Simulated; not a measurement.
**Ir, hcp: geometry optimisation**

All numbers below come from DFT, LDA (PW92), plane waves (420 eV) with PAW, scalar-relativistic. (PAW data from PBE, frozen cores regenerated.)

k-point mesh 13×13×7, Fermi-Dirac smearing 0.1 eV, no spin polarisation. Cell and atoms relax.

Starting structure:

```yaml
crystal:
  lattice:
    - [2.71486, 0.00000, 0.00000]
    - [-1.35743, 2.35114, 0.00000]
    - [0.00000, 0.00000, 4.43337]
  atoms:
    - { symbol: Ir, position: [0.33333, 0.66667, 0.25000] }
    - { symbol: Ir, position: [0.66667, 0.33333, 0.75000] }
```

Q: The pressure at the start is -6.4 GPa. By how much does the volume change?

A: From 14.15 to 13.92 Å³ per atom, -1.7 %. The final cell has a = 2.705 Å, c = 4.391 Å (c/a = 1.623).

Q: How much energy does the relaxation gain?

A: 5.1 meV per atom.

Path of the relaxation (the plane waves are chosen anew near the end, which can shift the energy a little):

| step | E − E(final) (meV/atom) | V (Å³/atom) | P (GPa) | max force (eV/Å) |
| --- | --- | --- | --- | --- |
| 0 | 5.14 | 14.149 | -6.39 | 0.000 |
| 1 | -0.02 | 13.929 | -0.40 | 0.000 |
| 2 | -0.07 | 13.913 | 0.06 | 0.000 |
| 3 | -0.07 | 13.916 | 0.00 | 0.000 |
| 4 | 0.00 | 13.916 | 0.01 | 0.000 |

Cost: the run behind this (2 atoms in its input) took 4.3 s (wall time) on 2 threads of Intel Xeon 6975P-C (Granite Rapids). The host was shared with other jobs. The program was a development build.
